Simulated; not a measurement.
Te2Pd:

```xyz
3
Lattice="0.0000 3.3375 3.3375 3.3375 0.0000 3.3375 3.3375 3.3375 0.0000" Properties=species:S:1:pos:R:3 pbc="T T T"
Pd    0.0000    0.0000    0.0000
Te    1.6687    1.6687    1.6687
Te    5.0062    5.0062    5.0062
```

Measurements of this composition are mostly on another form, of space group No. 164.

Base run:

```yaml
Program: an electronic-structure code
Functional: PBE
Potentials_or_basis: built-in PAW
Cutoff: "420 eV (not typed: the program's choice for these potentials)"
k_mesh: 5 × 5 × 5
Occupations: gaussian, width 0.05 eV
Spin: collinear spin, ferromagnetic start
Starting_moments: "[3.0, 0.0, 0.0] μB"
Fixed_moment: 3 μB
Hubbard_terms: Pd d U = 2 eV
```

Its results: pressure 9.1 GPa; net moment 3.00 μB per cell.

Question: The run is repeated on the same cell with these changes: fixed moment from 3 μB to none; moments at the start from [3.0, 0.0, 0.0] to [0.5, 0.0, 0.0]. What comes out?

Answer: Pressure 3.5 GPa; net moment 0.00 μB per cell.

Caveats: the magnetic or orbital state may not be the lowest; the U is typed as a test and isn't derived for this compound; the total moment is fixed, so each spin has its own Fermi level (some runs); the thresholds are loose for stress (some runs); the starting moments weren't kept (some runs).

Time and hardware: of two timed runs behind this (PBE+U single point; inputs of 3 atoms), the shorter needed 3.2 s of wall time and the longer 3.5 s, on 2 threads of Arm Neoverse V1. Launch command: `dft run input.yaml --threads 2 --pin off --max-ram 5632MiB --backend cpu --events-out ev --progress --plain --runs-dir out`. The hosts were shared, so the times are rough. The program was a development build.
